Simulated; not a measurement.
# Converging the field response of a SrTiO3 (001), SrO faces film

Aim: a convergence study of the equivalent conductor thickness of a SrTiO3 (001), SrO faces film, with the cost of each setting.

Method: plane-wave DFT, PBE, built-in PAW, in the first sound run; inputs show where later runs differ.

This is a report of a sequence of runs, with most program output left out.

### 1. Starting point

The cell holds 12 atoms: 3 Sr, 7 O and 2 Ti. Its edges and angles: a = 3.905 Å, b = 3.905 Å, c = 25.810 Å, α = 90.0°, β = 90.0°, γ = 90.0°. It derives from SrTiO3 (perovskite SrTiO3). Vacuum lies along c.

As a file:

```cif
data_structure
_symmetry_space_group_name_H-M 'P 1'
_symmetry_Int_Tables_number 1
_cell_length_a 3.9050
_cell_length_b 3.9050
_cell_length_c 25.8100
_cell_angle_alpha 90.000
_cell_angle_beta 90.000
_cell_angle_gamma 90.000
_cell_volume 393.58
loop_
_atom_site_label
_atom_site_type_symbol
_atom_site_fract_x
_atom_site_fract_y
_atom_site_fract_z
_atom_site_occupancy
Sr1 Sr 0.00000 0.00000 0.34870 1
O2 O 0.50000 0.50000 0.34870 1
Ti3 Ti 0.50000 0.50000 0.42435 1
O4 O 0.00000 0.50000 0.42435 1
O5 O 0.50000 0.00000 0.42435 1
Sr6 Sr 0.00000 0.00000 0.50000 1
O7 O 0.50000 0.50000 0.50000 1
Ti8 Ti 0.50000 0.50000 0.57565 1
O9 O 0.00000 0.50000 0.57565 1
O10 O 0.50000 0.00000 0.57565 1
Sr11 Sr 0.00000 0.00000 0.65130 1
O12 O 0.50000 0.50000 0.65130 1
```

### 2. Run, setting first choice

The first choice: the default cutoff of 420 eV, a 8×8×1 mesh, 18 Å of vacuum, 0.1 V/Å and a tight threshold. Each later run changes one input against this one; other functionals and files bring their own cutoffs.

Input file input.yaml:

```yaml
crystal:
  lattice:
    - [3.905, 0.0, 0.0]
    - [0.0, 3.905, 0.0]
    - [0.0, 0.0, 25.81]
  atoms:
    - { symbol: Sr, position: [0.0, 0.0, 0.3487020535] }
    - { symbol: O, position: [0.5, 0.5, 0.3487020535] }
    - { symbol: Ti, position: [0.5, 0.5, 0.4243510267] }
    - { symbol: O, position: [0.0, 0.5, 0.4243510267] }
    - { symbol: O, position: [0.5, 0.0, 0.4243510267] }
    - { symbol: Sr, position: [0.0, 0.0, 0.5] }
    - { symbol: O, position: [0.5, 0.5, 0.5] }
    - { symbol: Ti, position: [0.5, 0.5, 0.5756489733] }
    - { symbol: O, position: [0.0, 0.5, 0.5756489733] }
    - { symbol: O, position: [0.5, 0.0, 0.5756489733] }
    - { symbol: Sr, position: [0.0, 0.0, 0.6512979465] }
    - { symbol: O, position: [0.5, 0.5, 0.6512979465] }
kpoints:
  mp_grid: { grid: [8, 8, 1] }
hamiltonian:
  xc: pbe
scf:
  occupations: { method: fixed }
  convergence: { dr2_threshold: 1.0e-10 }
efield:
  axis: 3
  dipole_correction: true
  ramp_position: 0.97
  ramp_width: 0.06
  amplitude: 0.1
output:
  write_potential: true
  write_density: true
  volumetric_format: npy
```

On the command line:

```
$ dft run input.yaml --threads 4 --pin off --max-ram 6144MiB --backend cpu --events-out ev --progress --plain --runs-dir out
```

It took 15 s on 4 threads of Arm Neoverse V2, shared host; peak memory 0.98 GiB; 59 s of CPU time.

Numbers from this step:

```
gap on the k-mesh                       : 1.729 eV
dipole along the normal                 : 0.07862 e·Å
equivalent conductor thickness p/(ε₀AE) : 9.330 Å
```

Running mean over 3.905 Å of the planar mean, with the applied field; the ramp of the sawtooth is left out. Table of electron's electrostatic potential energy less the highest filled level by z:

z (Å), electron's electrostatic potential energy less the highest filled level (eV) and a bar from the least value:
```
      3.5       2.45 ###########################
      4.0       2.50 ###########################
      4.5       2.55 ###########################
      5.0       2.58 ###########################
      5.5       2.60 ###########################
      6.0       2.54 ###########################
      6.5       2.08 ##########################
      7.0       0.27 ####################
      7.5      -1.75 ##############
      8.0      -2.42 ############
      8.5      -2.93 ##########
      9.0      -4.40 ######
      9.5      -5.84 #
     10.0      -6.21 
     10.5      -6.18 
     11.0      -6.12 
     11.5      -6.08 
     12.0      -6.05 #
     12.5      -6.03 #
     13.0      -6.02 #
     13.5      -6.02 #
     14.0      -6.02 #
     14.5      -6.04 #
     15.0      -6.08 
     15.5      -6.13 
     16.0      -6.07 
     16.5      -5.30 ###
     17.0      -3.62 ########
     17.5      -2.48 ############
     18.0      -2.07 #############
     18.5      -0.87 #################
     19.0       1.45 ########################
     19.5       2.77 ############################
     20.0       3.08 #############################
     20.5       3.19 #############################
     21.0       3.26 ##############################
     21.5       3.32 ##############################
     22.0       3.37 ##############################
     22.5       3.42 ##############################
```

The dipole corresponds to a conductor 9.330 Å thick.

### 3. Run, box 25.8 Å

input.yaml, as its differences from that of step 2:

```diff
@@ -31,2 +31,4 @@
   amplitude: 0.1
+basis:
+  ecutwfc: "250 eV"
 output:
```

It took 6.5 s on 4 threads; peak memory 0.6 GiB.

The dipole corresponds to a conductor 9.344 Å thick, +0.15 % from the first choice, at 0.42 times its CPU time.

### 4. Single point, box 25.8 Å

input.yaml, as its differences from that of step 3:

```diff
@@ -32,3 +32,3 @@
 basis:
-  ecutwfc: "250 eV"
+  ecutwfc: "330 eV"
 output:
```

It took 9.3 s on 4 threads; peak memory 0.77 GiB.

The dipole corresponds to a conductor 9.345 Å thick, +0.17 % from the first choice, at 0.61 times its CPU time.

### 5. Single point, box 25.8 Å (run 2)

input.yaml, as its differences from that of step 4:

```diff
@@ -32,3 +32,3 @@
 basis:
-  ecutwfc: "330 eV"
+  ecutwfc: "600 eV"
 output:
```

Elapsed: 24 s, on 4 threads; peak memory 1.5 GiB; 97 s of CPU time.

The dipole corresponds to a conductor 9.331 Å thick, +0.02 % from the first choice, at 1.6 times its CPU time.

### 6. Single point, box 25.8 Å (run 3)

input.yaml, as its differences from that of step 5:

```diff
@@ -19,3 +19,3 @@
 kpoints:
-  mp_grid: { grid: [8, 8, 1] }
+  mp_grid: { grid: [1, 1, 1] }
 hamiltonian:
@@ -31,4 +31,2 @@
   amplitude: 0.1
-basis:
-  ecutwfc: "600 eV"
 output:
```

Run time: 1.4 s. Hardware: 4 threads; peak memory 0.4 GiB.

The dipole corresponds to a conductor 11.747 Å thick, +25.92 % from the first choice, at 0.075 times its CPU time.

### 7. Single point, box 25.8 Å (run 4)

input.yaml, as its differences from that of step 6:

```diff
@@ -19,3 +19,3 @@
 kpoints:
-  mp_grid: { grid: [1, 1, 1] }
+  mp_grid: { grid: [2, 2, 1] }
 hamiltonian:
```

Elapsed: 2.2 s, on 4 threads; peak memory 0.64 GiB; 8 s of CPU time.

The dipole corresponds to a conductor 9.638 Å thick, +3.31 % from the first choice, at 0.13 times its CPU time.

### 8. Run, box 25.8 Å (run 2)

input.yaml, as its differences from that of step 7:

```diff
@@ -19,3 +19,3 @@
 kpoints:
-  mp_grid: { grid: [2, 2, 1] }
+  mp_grid: { grid: [4, 4, 1] }
 hamiltonian:
```

Run time: 5.8 s. Hardware: 4 threads; peak memory 0.73 GiB.

The dipole corresponds to a conductor 9.332 Å thick, +0.02 % from the first choice, at 0.37 times its CPU time.

### 9. Single point, box 25.8 Å (run 5)

input.yaml, as its differences from that of step 8:

```diff
@@ -19,3 +19,3 @@
 kpoints:
-  mp_grid: { grid: [4, 4, 1] }
+  mp_grid: { grid: [16, 16, 1] }
 hamiltonian:
```

It took 50 s on 4 threads; peak memory 1.5 GiB; 3.3 min of CPU time.

The dipole corresponds to a conductor 9.330 Å thick, +0.00 % from the first choice, at 3.3 times its CPU time.

### 10. Single point, box 17.8 Å

The cell differs from the one that the last finished run ended in (c 25.810 → 17.810 Å).

input.yaml, the sections that differ from step 9:

```yaml
crystal:
  lattice:
    - [3.905, 0.0, 0.0]
    - [0.0, 3.905, 0.0]
    - [0.0, 0.0, 17.81]
  atoms:
    - { symbol: Sr, position: [0.0, 0.0, 0.2807411567] }
    - { symbol: O, position: [0.5, 0.5, 0.2807411567] }
    - { symbol: Ti, position: [0.5, 0.5, 0.3903705783] }
    - { symbol: O, position: [0.0, 0.5, 0.3903705783] }
    - { symbol: O, position: [0.5, 0.0, 0.3903705783] }
    - { symbol: Sr, position: [0.0, 0.0, 0.5] }
    - { symbol: O, position: [0.5, 0.5, 0.5] }
    - { symbol: Ti, position: [0.5, 0.5, 0.6096294217] }
    - { symbol: O, position: [0.0, 0.5, 0.6096294217] }
    - { symbol: O, position: [0.5, 0.0, 0.6096294217] }
    - { symbol: Sr, position: [0.0, 0.0, 0.7192588433] }
    - { symbol: O, position: [0.5, 0.5, 0.7192588433] }
kpoints:
  mp_grid: { grid: [8, 8, 1] }
# hamiltonian, scf, efield, output: as in step 9
```

It took 9.9 s on 4 threads; peak memory 0.75 GiB; 39 s of CPU time.

The dipole corresponds to a conductor 9.278 Å thick, -0.55 % from the first choice, at 0.65 times its CPU time.

### 11. Single point, box 21.8 Å

The cell differs from the one that the last finished run ended in (c 17.810 → 21.810 Å).

input.yaml, the sections that differ from step 10:

```yaml
crystal:
  lattice:
    - [3.905, 0.0, 0.0]
    - [0.0, 3.905, 0.0]
    - [0.0, 0.0, 21.81]
  atoms:
    - { symbol: Sr, position: [0.0, 0.0, 0.320953691] }
    - { symbol: O, position: [0.5, 0.5, 0.320953691] }
    - { symbol: Ti, position: [0.5, 0.5, 0.4104768455] }
    - { symbol: O, position: [0.0, 0.5, 0.4104768455] }
    - { symbol: O, position: [0.5, 0.0, 0.4104768455] }
    - { symbol: Sr, position: [0.0, 0.0, 0.5] }
    - { symbol: O, position: [0.5, 0.5, 0.5] }
    - { symbol: Ti, position: [0.5, 0.5, 0.5895231545] }
    - { symbol: O, position: [0.0, 0.5, 0.5895231545] }
    - { symbol: O, position: [0.5, 0.0, 0.5895231545] }
    - { symbol: Sr, position: [0.0, 0.0, 0.679046309] }
    - { symbol: O, position: [0.5, 0.5, 0.679046309] }
# kpoints, hamiltonian, scf, efield, output: as in step 10
```

Elapsed: 13 s, on 4 threads; peak memory 0.87 GiB; 51 s of CPU time.

The dipole corresponds to a conductor 9.327 Å thick, -0.02 % from the first choice, at 0.86 times its CPU time.

### 12. Run, box 33.8 Å

The cell differs from the one that the last finished run ended in (c 21.810 → 33.810 Å).

input.yaml, the sections that differ from step 11:

```yaml
crystal:
  lattice:
    - [3.905, 0.0, 0.0]
    - [0.0, 3.905, 0.0]
    - [0.0, 0.0, 33.81]
  atoms:
    - { symbol: Sr, position: [0.0, 0.0, 0.3845016267] }
    - { symbol: O, position: [0.5, 0.5, 0.3845016267] }
    - { symbol: Ti, position: [0.5, 0.5, 0.4422508134] }
    - { symbol: O, position: [0.0, 0.5, 0.4422508134] }
    - { symbol: O, position: [0.5, 0.0, 0.4422508134] }
    - { symbol: Sr, position: [0.0, 0.0, 0.5] }
    - { symbol: O, position: [0.5, 0.5, 0.5] }
    - { symbol: Ti, position: [0.5, 0.5, 0.5577491866] }
    - { symbol: O, position: [0.0, 0.5, 0.5577491866] }
    - { symbol: O, position: [0.5, 0.0, 0.5577491866] }
    - { symbol: Sr, position: [0.0, 0.0, 0.6154983733] }
    - { symbol: O, position: [0.5, 0.5, 0.6154983733] }
# kpoints, hamiltonian, scf, efield, output: as in step 11
```

Elapsed: 20 s, on 4 threads; peak memory 1.2 GiB.

The dipole corresponds to a conductor 9.332 Å thick, +0.02 % from the first choice, at 1.3 times its CPU time.

### 13. Single point, box 25.8 Å (run 6)

input.yaml, the sections that differ from step 12:

```yaml
crystal:
  lattice:
    - [3.905, 0.0, 0.0]
    - [0.0, 3.905, 0.0]
    - [0.0, 0.0, 25.81]
  atoms:
    - { symbol: Sr, position: [0.0, 0.0, 0.3487020535] }
    - { symbol: O, position: [0.5, 0.5, 0.3487020535] }
    - { symbol: Ti, position: [0.5, 0.5, 0.4243510267] }
    - { symbol: O, position: [0.0, 0.5, 0.4243510267] }
    - { symbol: O, position: [0.5, 0.0, 0.4243510267] }
    - { symbol: Sr, position: [0.0, 0.0, 0.5] }
    - { symbol: O, position: [0.5, 0.5, 0.5] }
    - { symbol: Ti, position: [0.5, 0.5, 0.5756489733] }
    - { symbol: O, position: [0.0, 0.5, 0.5756489733] }
    - { symbol: O, position: [0.5, 0.0, 0.5756489733] }
    - { symbol: Sr, position: [0.0, 0.0, 0.6512979465] }
    - { symbol: O, position: [0.5, 0.5, 0.6512979465] }
efield:
  axis: 3
  dipole_correction: true
  ramp_position: 0.97
  ramp_width: 0.06
  amplitude: 0.005
# kpoints, hamiltonian, scf, output: as in step 12
```

The job ended after 14 s (4 threads; peak memory 0.99 GiB; 57 s of CPU time).

The dipole corresponds to a conductor 9.333 Å thick, +0.03 % from the first choice, at 0.96 times its CPU time.

### 14. Single point, box 25.8 Å (run 7)

input.yaml, as its differences from that of step 13:

```diff
@@ -30,3 +30,3 @@
   ramp_width: 0.06
-  amplitude: 0.005
+  amplitude: 0.03
 output:
```

Elapsed: 15 s, on 4 threads; peak memory 0.99 GiB; 59 s of CPU time.

The dipole corresponds to a conductor 9.326 Å thick, -0.04 % from the first choice, at 0.99 times its CPU time.

### 15. Run, box 25.8 Å (run 3)

input.yaml, as its differences from that of step 14:

```diff
@@ -30,3 +30,3 @@
   ramp_width: 0.06
-  amplitude: 0.03
+  amplitude: 0.3
 output:
```

It took 15 s on 4 threads; peak memory 0.98 GiB.

The dipole corresponds to a conductor 9.367 Å thick, +0.41 % from the first choice, at 1.0 times its CPU time.

### 16. Run, box 25.8 Å (run 4)

input.yaml, as its differences from that of step 15:

```diff
@@ -24,3 +24,3 @@
   occupations: { method: fixed }
-  convergence: { dr2_threshold: 1.0e-10 }
+  convergence: { dr2_threshold: 0.0001 }
 efield:
@@ -30,3 +30,3 @@
   ramp_width: 0.06
-  amplitude: 0.3
+  amplitude: 0.1
 output:
```

Wall time 13 s (4 threads); peak memory 0.98 GiB.

The dipole corresponds to a conductor 9.448 Å thick, +1.27 % from the first choice, at 0.89 times its CPU time.

### 17. Run, box 25.8 Å (run 5)

input.yaml, as its differences from that of step 16:

```diff
@@ -24,3 +24,3 @@
   occupations: { method: fixed }
-  convergence: { dr2_threshold: 0.0001 }
+  convergence: { dr2_threshold: 1.0e-06 }
 efield:
```

Elapsed: 14 s, on 4 threads; peak memory 0.98 GiB; 57 s of CPU time.

The dipole corresponds to a conductor 9.326 Å thick, -0.04 % from the first choice, at 0.95 times its CPU time.

### 18. Single point, box 25.8 Å (run 8)

input.yaml, as its differences from that of step 17:

```diff
@@ -24,3 +24,3 @@
   occupations: { method: fixed }
-  convergence: { dr2_threshold: 1.0e-06 }
+  convergence: { dr2_threshold: 1.0e-08 }
 efield:
```

The job ended after 14 s (4 threads; peak memory 0.98 GiB; 57 s of CPU time).

The dipole corresponds to a conductor 9.331 Å thick, +0.02 % from the first choice, at 0.96 times its CPU time.

(Part 1 of 2 ends here.)

[Logs are printed without paths, hosts, clocks, repeated set-up lines and the standing remarks that a program may print on its own settings, such as how far it seeks lower states.]

[Hosts, paths, dates, database ids (printed as entryN), source tags and the programs' standing remarks are cut or masked in the printed files.]

[Maps of the electrostatic potential energy from the program leave out the sawtooth potential of an applied field or a dipole correction, so their vacuum need not be flat; planar profiles and work functions include it.]
